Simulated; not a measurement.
# CrB: single point with PBE

The system is CrB.

```
CELL_PARAMETERS angstrom
0.00000 2.07968 2.07968
2.07968 0.00000 2.07968
2.07968 2.07968 0.00000
ATOMIC_POSITIONS crystal
Cr 0.50000 0.50000 0.50000
B 0.00000 0.00000 0.00000
```

The cell was built by a generator and needn't be a form met in nature.

```yaml
Program: an electronic-structure code
Task: single point
Functional: PBE
Potentials_or_basis: built-in PAW
Cutoff: "420 eV (not typed: the program's choice for these potentials)"
k_mesh: 9 × 9 × 9
Occupations: fermi-dirac, width 0.05 eV
Spin: collinear spin, ferromagnetic start
Starting_moments: "[0.8, 0.0] μB"
Fixed_moment: 0.8 μB
```

The pressure is 3.6 GPa, the net moment is 0.80 μB per cell and the absolute moment is 0.92 μB per cell. The site moments are Cr +0.75; B -0.05 μB.

Wall time 1.8 s on 2 threads of Arm Neoverse V1, with other jobs on the host, peak memory 0.25 GiB.

Caveat: the total moment is fixed, so each spin has its own Fermi level; a cell with one magnetic atom can't hold antiferromagnetic order, which such compounds often take; the thresholds are loose for stress.
